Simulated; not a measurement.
All numbers below come from DFT PBE, scalar-relativistic, plane waves, PAW. Several structures of W2O from a search were relaxed, and the powder pattern of one of them was computed from 10° to 70° in 2θ (λ = 1.5406 Å).

Cu Kα1 powder pattern (kinematic, no thermal factors).
2θ (°) (relative intensity): 17.35 (15), 35.11 (26), 35.30 (35), 36.42 (53), 39.59 (3), 44.46 (100), 50.64 (14), 53.79 (9), 63.37 (26), 66.00 (7), 66.25 (3)

Problem. Which structure gives it?
A.

```
W O
1.0
     2.81968    0.00000    0.00000
    -1.40984    2.44191    0.00000
     0.00000    0.00000   13.18498
W O
4 2
Direct
  0.66667 0.33333 0.64688
  0.00000 0.00000 0.45998
  0.00000 0.00000 0.08939
  0.66667 0.33333 0.27286
  0.00000 0.00000 0.74095
  0.33333 0.66667 0.99654
```

B.

```
W O
1.0
     2.93324    0.00000    0.00000
    -1.46662    2.54026    0.00000
     0.00000    0.00000   10.21667
W O
4 2
Direct
  0.33333 0.66667 0.60068
  0.66667 0.33333 0.10068
  0.33333 0.66667 0.89932
  0.66667 0.33333 0.39932
  0.33333 0.66667 0.25000
  0.66667 0.33333 0.75000
```

C.

```
W O
1.0
    -1.59068    1.59068    5.16514
     1.59068   -1.59068    5.16514
     1.59068    1.59068   -5.16514
W O
2 1
Direct
  0.31651 0.31651 0.00000
  0.68349 0.68349 0.00000
  0.50000 0.50000 0.00000
```

Solution. B. Its strongest line, at 2θ = 44.46°, has d = λ/(2 sin θ) = 2.036 Å and is the (1 0 3) reflection of the conventional P6_3/mmc cell with a = 2.933 Å, c = 10.217 Å. The others have their strongest lines at 38.5° (I4/mmm); 42.3° (P3m1). In energy it lies 242 meV/atom above the lowest of those shown.

These are computed cells and needn't be stable.

Time and hardware: 3 of the runs behind this (PBE cell relaxation; inputs of 3 to 6 atoms) took 48 s to 5 min of wall time each, on one thread of Arm Neoverse V1. Launch command: `dft run input.yaml --threads 1 --pin off --max-ram 2560MiB --backend cpu --events-out ev --progress --plain --runs-dir out`. The hosts were shared, and the program was a development build.
